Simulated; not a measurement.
Geometry optimisation: input, command and trajectory.

```yaml
crystal:
  lattice:
    - [0.0, 3.8626000216, 3.8626000216]
    - [3.8626000216, 0.0, 3.8626000216]
    - [3.8626000216, 3.8626000216, 0.0]
  atoms:
    - { symbol: Ca, position: [0.5, 0.5, 0.5] }
    - { symbol: Ca, position: [0.25, 0.25, 0.25] }
    - { symbol: Ca, position: [0.75, 0.75, 0.75] }
    - { symbol: Zr, position: [0.0, 0.0, 0.0] }
basis:
  ecutwfc: 420
kpoints:
  mp_grid: { grid: [4, 4, 4] }
hamiltonian:
  xc: pbe
scf:
  occupations: { method: gaussian, width: 0.1 }
  lower_state_search: "off"
output:
  forces: true
  stress: true
  eigenvalues: true
relax:
  adjacent_minimum: "off"
  f_tol: 0.04
  max_steps: 70
  cell: { stress_tol: 0.4 }
```

```bash
dft run input.yaml --threads 1 --pin off --max-ram 2560MiB --backend cpu --events-out ev --progress --plain --runs-dir out
```

The calculation used an electronic-structure code, DFT PBE, scalar-relativistic, plane waves, PAW.

Of 4 frames 4 are shown, positions in Å and forces in eV/Å; the SCF threshold varies from step to step. Steps run on the plane waves of an earlier cell, with a Pulay correction in the pressure. The basis is chosen afresh for the last frame, the zero of the energies, and at times for earlier ones too; energy and pressure step there, also at an unchanged geometry.

```xyz
4
Lattice="0.0000 3.8626 3.8626 3.8626 0.0000 3.8626 3.8626 3.8626 0.0000" Properties=species:S:1:pos:R:3:forces:R:3 pbc="T T T" step=1 free_energy_over_end_meV_per_atom=83.09 pressure_GPa=5.84
Ca    3.8626    3.8626    3.8626    0.0000    0.0000    0.0000
Ca    1.9313    1.9313    1.9313    0.0000    0.0000    0.0000
Ca    5.7939    5.7939    5.7939    0.0000    0.0000    0.0000
Zr    0.0000    0.0000    0.0000    0.0000    0.0000    0.0000
4
Lattice="0.0000 4.0556 4.0556 4.0556 0.0000 4.0556 4.0556 4.0556 0.0000" Properties=species:S:1:pos:R:3:forces:R:3 pbc="T T T" step=2 free_energy_over_end_meV_per_atom=1.10 pressure_GPa=0.49
Ca    4.0556    4.0556    4.0556    0.0000    0.0000    0.0000
Ca    2.0278    2.0278    2.0278    0.0000    0.0000    0.0000
Ca    6.0835    6.0835    6.0835    0.0000    0.0000    0.0000
Zr    0.0000    0.0000    0.0000    0.0000    0.0000    0.0000
4
Lattice="0.0000 4.0752 4.0752 4.0752 0.0000 4.0752 4.0752 4.0752 0.0000" Properties=species:S:1:pos:R:3:forces:R:3 pbc="T T T" step=3 free_energy_over_end_meV_per_atom=0.27 pressure_GPa=0.08
Ca    4.0752    4.0752    4.0752    0.0000    0.0000    0.0000
Ca    2.0376    2.0376    2.0376    0.0000    0.0000    0.0000
Ca    6.1128    6.1128    6.1128    0.0000    0.0000    0.0000
Zr    0.0000    0.0000    0.0000    0.0000    0.0000    0.0000
4
Lattice="0.0000 4.0752 4.0752 4.0752 0.0000 4.0752 4.0752 4.0752 0.0000" Properties=species:S:1:pos:R:3:forces:R:3 pbc="T T T" step=4 free_energy_over_end_meV_per_atom=0.00 pressure_GPa=0.08
Ca    4.0752    4.0752    4.0752    0.0000    0.0000    0.0000
Ca    2.0376    2.0376    2.0376    0.0000    0.0000    0.0000
Ca    6.1128    6.1128    6.1128    0.0000    0.0000    0.0000
Zr    0.0000    0.0000    0.0000    0.0000    0.0000    0.0000
```

The start puts this composition into another compound's structure type, which needn't suit it. At the end the space group is Fm-3m (tolerance 0.05 Å).

It took 3.5 s on 1 thread of Intel(R) Xeon(R) 6975P-C (Granite Rapids), on a shared host, peak memory 0.42 GiB.

The k mesh is coarse.